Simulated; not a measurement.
Level of theory: DFT PBE, scalar-relativistic, plane waves, PAW. Several structures of Zr₃PdSe₄ from a search were relaxed, and the powder pattern of one of them was computed from 10° to 70° in 2θ (λ = 1.5406 Å).

Cu Kα1 powder pattern (kinematic, no thermal factors).
```
2θ (°)  relative intensity
 13.99                   1
 28.12                   1
 28.20                   1
 32.61                 100
 32.68                  50
 46.68                  18
 46.83                  71
 46.89                  18
 58.14                  18
 58.32                  18
 68.31                  11
 68.47                   6
```

Question: Which structure gives it?
A.

```
Zr Pd Se
1.0
    -3.35485    3.35485    3.35485
     3.35485   -3.35485    3.35485
     3.35485    3.35485   -3.35485
Zr Pd Se
3 1 4
Direct
  0.00000 0.50000 0.50000
  0.50000 0.00000 0.50000
  0.50000 0.50000 0.00000
  0.00000 0.00000 0.00000
  0.44497 0.00000 0.00000
  0.00000 0.44497 0.00000
  0.00000 0.00000 0.44497
  0.55503 0.55503 0.55503
```

B.

```
Zr Pd Se
1.0
     7.16255    0.00000    0.00000
    -3.58128    6.20295    0.00000
     0.00000    0.00000    3.65129
Zr Pd Se
3 1 4
Cartesian
  -1.6870 3.1613 0.0000
  0.0000 6.0833 0.0000
  1.6870 3.1613 0.0000
  0.0000 0.0000 0.0000
  -1.7945 5.1714 1.8256
  0.0000 2.0632 1.8256
  3.5813 2.0677 1.8256
  1.7945 5.1714 1.8256
```

C.

```
Zr Pd Se
1.0
     3.87236   -5.47661    0.00000
     3.87236    5.47661    0.00000
     0.00000    0.00000    3.88874
Zr Pd Se
3 1 4
Direct
  0.00000 0.50000 0.50000
  0.50000 0.00000 0.50000
  0.50000 0.50000 0.00000
  0.00000 0.00000 0.00000
  0.24577 0.75423 0.00000
  0.75423 0.24577 0.00000
  0.75470 0.75470 0.50000
  0.24530 0.24530 0.50000
```

Answer: C. Its strongest line, at 2θ = 32.61°, has d = λ/(2 sin θ) = 2.744 Å and is the (2 0 1) reflection of the conventional Cmmm cell with a = 7.745 Å, b = 10.953 Å, c = 3.889 Å. The others have their strongest lines at 37.9° (I-43m); 38.0° (P-6m2). In energy it lies 143 meV/atom above the lowest of those shown.

These are computed cells and needn't be stable.

Cost: 3 of the runs behind this (PBE cell relaxation; inputs of 8 atoms) needed 2.7 to 3.7 min of wall time each, on one thread of Arm Neoverse V2. Launch command: `dft run input.yaml --threads 1 --pin off --max-ram 2560MiB --backend cpu --events-out ev --progress --plain --runs-dir out`. The hosts were shared, so the times are rough. The program was a development build.
